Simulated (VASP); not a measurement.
# HfSiO4 (I4_1/amd) in VASP: a series of runs, part 2 of 2

VASP 6.6.1.

## Step 3: Relaxation of cell and atoms, PBE

Input file INCAR:

```
SYSTEM = HfSiO4
  PREC = Accurate
  ENCUT = 520
  EDIFF = 1E-7
  ISMEAR = 0
  SIGMA = 0.03
  LREAL = .FALSE.
  LASPH = .TRUE.
  NELM = 120
  ALGO = Normal
  ISIF = 3
  LWAVE = .FALSE.
  LCHARG = .FALSE.
  GGA = PE
  IBRION = 2
  NSW = 60
  EDIFFG = -0.005
  POTIM = 0.3
```

Input file KPOINTS:

```
regular mesh
0
G
  6 6 6
  0 0 0
```

Input file POSCAR:

```
HfSiO4                                  
1.0
   -3.3106388258      3.3106388258      3.0029559135
    3.3106388258     -3.3106388258      3.0029559135
    3.3106388258      3.3106388258     -3.0029559135
  Hf              Si              O             
     2     2     8
Direct
     0.0000000000000000    0.0000000000000000    1.0000000000000000
     0.7500000000000000    0.2500000000000000    0.5000000000000000
     0.5000000000000000    0.5000000000000000    1.0000000000000000
     0.2500000000000000    0.7500000000000000    0.5000000000000000
     0.1336689495215087    0.3184247513706343    0.8152441981508745
     0.5031805532197599    0.3184247513706343    0.1847558018491256
     0.2468194467802401    0.9315752486293657    0.3152441981508744
     0.6163310504784912    0.9315752486293657    0.6847558018491255
     0.6815752486293657    0.8663310504784912    0.1847558018491256
     0.6815752486293657    0.4968194467802401    0.8152441981508745
     0.0684247513706343    0.3836689495215087    0.3152441981508744
     0.0684247513706343    0.7531805532197599    0.6847558018491255
```

Potentials or basis: VASP PAW PBE potentials, release 64 (Hf_pv, Si, O).

On the command line:

```
cat potpaw_PBE.64/Hf_pv/POTCAR potpaw_PBE.64/Si/POTCAR potpaw_PBE.64/O/POTCAR > POTCAR
mpirun -np 1 vasp_std > vasp.out
```

OUTCAR:

```text
SYSTEM = HfSiO4
   PREC = Accurate
   ENCUT = 520
   EDIFF = 1E-7
   ISMEAR = 0
   LREAL = .FALSE.
   LASPH = .TRUE.
   NELM = 120
   ISIF = 3
   GGA = PE
   IBRION = 2
   NSW = 60
   EDIFFG = -0.005
   POTIM = 0.3

 ion  position               nearest neighbor table
   1  0.000  0.000  0.000-   8 2.13  11 2.13   7 2.13  12 2.13   6 2.27  10 2.27   9 2.27   5 2.27
                             3 3.00   3 3.00   2 3.64   2 3.64   2 3.64   2 3.64
   2  0.750  0.250  0.500-   5 2.13   9 2.13   6 2.13  10 2.13  12 2.27   7 2.27  11 2.27   8 2.27
                             4 3.00   4 3.00   1 3.64   1 3.64   1 3.64   1 3.64
   3  0.500  0.500  0.000-   6 1.64  10 1.64   9 1.64   5 1.64   1 3.00   1 3.00
   4  0.250  0.750  0.500-   7 1.64  12 1.64  11 1.64   8 1.64   2 3.00   2 3.00
   5  0.134  0.318  0.815-   3 1.64   2 2.13   1 2.27
   6  0.503  0.318  0.185-   3 1.64   2 2.13   1 2.27
   7  0.247  0.932  0.315-   4 1.64   1 2.13   2 2.27
   8  0.616  0.932  0.685-   4 1.64   1 2.13   2 2.27
   9  0.682  0.866  0.185-   3 1.64   2 2.13   1 2.27
  10  0.682  0.497  0.815-   3 1.64   2 2.13   1 2.27
[... 1431 lines left out ...]

  FORCE on cell =-STRESS in cart. coord.  units (eV):
  Direction    XX          YY          ZZ          XY          YZ          ZX
  --------------------------------------------------------------------------------------
  -------------------------------------------------------------------------------------
  Total        0.0025424      0.0025424      0.0089262      0.0000000      0.0000000      0.0000000
  in kB        0.0309442      0.0309442      0.1086435      0.0000000      0.0000000      0.0000000
  external PRESSURE =       0.0568439 kB  Pullay stress =       0.0000000 kB

 VOLUME and BASIS-vectors are now :
 -----------------------------------------------------------------------------
  energy-cutoff  :      520.00
  volume of cell :      131.64
      direct lattice vectors                 reciprocal lattice vectors
    -3.310446337  3.310446337  3.002904959     0.000000000  0.151037035  0.166505436
     3.310446337 -3.310446337  3.002904959     0.151037035  0.000000000  0.166505436
     3.310446337  3.310446337 -3.002904959     0.151037035  0.151037035  0.000000000

 POSITION                                       TOTAL-FORCE (eV/Angst)
 -----------------------------------------------------------------------------------
      0.00000      6.62089      0.00000         0.000000      0.000000     -0.000000
      0.00000      3.31045      1.50145         0.000000      0.000000     -0.000000
      3.31045      3.31045      0.00000         0.000000      0.000000     -0.000000
      3.31045      0.00000      1.50145         0.000000      0.000000      0.000000
      3.31045      2.08726     -1.09066         0.000000      0.001715     -0.002556
      0.00000      1.22319      1.91225        -0.000000     -0.001715     -0.002556
      3.31045     -1.22319      2.59211         0.000000      0.001715      0.002556
      3.31045      1.22319      2.59211         0.000000     -0.001715      0.002556
      1.22319      0.00000      4.09356        -0.001715      0.000000      0.002556
      2.08726      3.31045      1.09066         0.001715      0.000000      0.002556
      2.08726      0.00000      0.41080         0.001715     -0.000000     -0.002556
      4.53363      0.00000      0.41080        -0.001715     -0.000000     -0.002556
 -----------------------------------------------------------------------------------
    total drift:                               -0.000000      0.000000     -0.000000

  FREE ENERGIE OF THE ION-ELECTRON SYSTEM (eV)
  ---------------------------------------------------
  free  energy   TOTEN  =      -108.6660774685 eV

  energy  without entropy=     -108.6660774685  energy(sigma->0) =     -108.66607747

 reached required accuracy - stopping structural energy minimisation
```

OSZICAR:

```text
N       E                     dE             d eps       ncg     rms          rms(c)
DAV:   1     0.495768955067E+03    0.49577E+03   -0.42888E+04  2700   0.164E+03
DAV:   2    -0.958155175129E+02   -0.59158E+03   -0.57857E+03  3410   0.396E+02
[... 14 lines left out ...]
   1 F= -.10866607E+03 E0= -.10866607E+03  d E =-.108666E+03
       N       E                     dE             d eps       ncg     rms          rms(c)
DAV:   1    -0.108666082623E+03   -0.12298E-04   -0.13633E-03  2970   0.206E-01    0.471E-02
DAV:   2    -0.108666078221E+03    0.44014E-05   -0.44951E-05  3232   0.343E-02    0.156E-02
DAV:   3    -0.108666077452E+03    0.76897E-06   -0.14756E-06  3035   0.711E-03    0.610E-03
DAV:   4    -0.108666077468E+03   -0.16040E-07   -0.67276E-07  3200   0.452E-03
   2 F= -.10866608E+03 E0= -.10866608E+03  d E =-.712147E-05
```

Run time: 4.8 min. Hardware: 1 thread of Intel Xeon 6975P-C (Granite Rapids), shared host; peak memory 0.33 GiB.

Results:

```
Free energy                            : -108.6661 eV
Relaxed volume                         : 10.97 Å³/atom
Relaxed cell                           : a = 5.562 Å, b = 5.562 Å, c = 5.562 Å, α = 106.95°, β = 106.95°, γ = 114.65°
Space group after relaxing (to 0.05 Å) : I4_1/amd (No. 141)
Energy gained by relaxing              : 0.0 meV/atom
Ionic steps                            : 2
Pressure after relaxing                : 0.0 GPa
Largest force after relaxing           : 0.003 eV/Å
Band gap on the k mesh                 : 5.34 eV, indirect (least direct gap 5.67 eV)
```

Forces on the atoms (eV/Å):
```
Hf   0.000  0.000  0.000
Hf   0.000  0.000  0.000
Si   0.000  0.000  0.000
Si   0.000  0.000  0.000
O    0.000  0.002 -0.003
O    0.000 -0.002 -0.003
O    0.000  0.002  0.003
O    0.000 -0.002  0.003
O   -0.002  0.000  0.003
O    0.002  0.000  0.003
O    0.002  0.000 -0.003
O   -0.002  0.000 -0.003
```

Final structure:
```
Hf Si O
1.0
    -3.31045    3.31045    3.00290
     3.31045   -3.31045    3.00290
     3.31045    3.31045   -3.00290
Hf Si O
2 2 8
Direct
  0.00000 0.00000 0.00000
  0.75000 0.25000 0.50000
  0.50000 0.50000 0.00000
  0.25000 0.75000 0.50000
  0.13365 0.31840 0.81525
  0.50315 0.31840 0.18475
  0.24685 0.93160 0.31525
  0.61635 0.93160 0.68475
  0.68160 0.86635 0.18475
  0.68160 0.49685 0.81525
  0.06840 0.38365 0.31525
  0.06840 0.75315 0.68475
```

Caveat: spin-orbit coupling is left out, which moves the levels of the heavy elements. A k mesh can miss the band edges.
